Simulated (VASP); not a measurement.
# Find the fault: GeSe, ionisation energy of a molecule

GeSe, molecule in box, 2 atoms in the cell. RPBE; PAW potentials Ge_d, Se (PBE set).

The run ends normally, but its results are wrong: vertical ionisation energy 7.884 in place of 9.583 eV.

The input:

INCAR.step1:
```
SYSTEM = GeSe
PREC     = Accurate       ! precision mode
ENCUT    = 400            ! plane-wave cutoff, eV
EDIFF    = 1E-6           ! SCF threshold, eV
ISMEAR   = 0              ! smearing method
SIGMA    = 0.01           ! smearing width, eV
LREAL    = .FALSE.        ! projectors in reciprocal space
LASPH    = .TRUE.         ! aspherical terms in the spheres
ALGO     = All            ! electronic algorithm
NELM     = 120            ! most SCF steps
LWAVE    = .FALSE.        ! write WAVECAR
LCHARG   = .FALSE.        ! write CHGCAR
GGA      = RP             ! functional
ISYM     = 0            
ISEARCH  = 1            
IDIPOL   = 4            
DIPOL    = 0.5 0.5 0.5  
LDIPOL   = .TRUE.        
```

INCAR.step2, as INCAR.step1 but for:
```
- NELM = 120
+ NELM = 200
+ ISPIN = 2
+ MAGMOM = 0.50 0.50
+ NUPDOWN = 1
+ NELECT = 19.0
```

KPOINTS:
```
Automatic mesh
0
Gamma
  1 1 1
  0 0 0
```

POSCAR:
```
GeSe
1.0
    4.1700000000      0.0000000000      0.0000000000
    0.0000000000      4.1700000000      0.0000000000
    0.0000000000      0.0000000000      4.1700000000
Ge Se
1 1
Direct
    0.4999999992      0.4999999997      0.2400071327
    0.5000000008      0.5000000003      0.7599928673
```

Commands (each step's output is kept before the next begins):
```
cat potpaw_PBE.64/Ge_d/POTCAR potpaw_PBE.64/Se/POTCAR > POTCAR
cp INCAR.step1 INCAR
mpirun -np 4 vasp_gam > vasp.out
rm WAVECAR CHG
cp INCAR.step2 INCAR
mpirun -np 4 vasp_gam > vasp.out
```

## Answer

Cause: box far too small (2 Å between images). The molecule overlaps its periodic images.

Vacuum between images (Å): 2 becomes 10.

Changes that mend it:
```
(POSCAR)
-    4.1700000000      0.0000000000      0.0000000000
-    0.0000000000      4.1700000000      0.0000000000
-    0.0000000000      0.0000000000      4.1700000000
+   12.1700000000      0.0000000000      0.0000000000
+    0.0000000000     12.1700000000      0.0000000000
+    0.0000000000      0.0000000000     12.1700000000
-    0.4999999992      0.4999999997      0.2400071327
-    0.5000000008      0.5000000003      0.7599928673
+    0.4999999997      0.4999999999      0.4109145229
+    0.5000000003      0.5000000001      0.5890854771
```

The working inputs serve as the yardstick here. Their own meshes and cutoffs needn't be converged.

Time and hardware: 3 timed runs behind this (inputs of 2 atoms) took 15 s to 85 min of wall time each, on 4 MPI ranks of Intel Xeon Platinum 8375C (Ice Lake). Of these: RPBE relaxation, 85 min. The hosts were shared, so the times are rough.
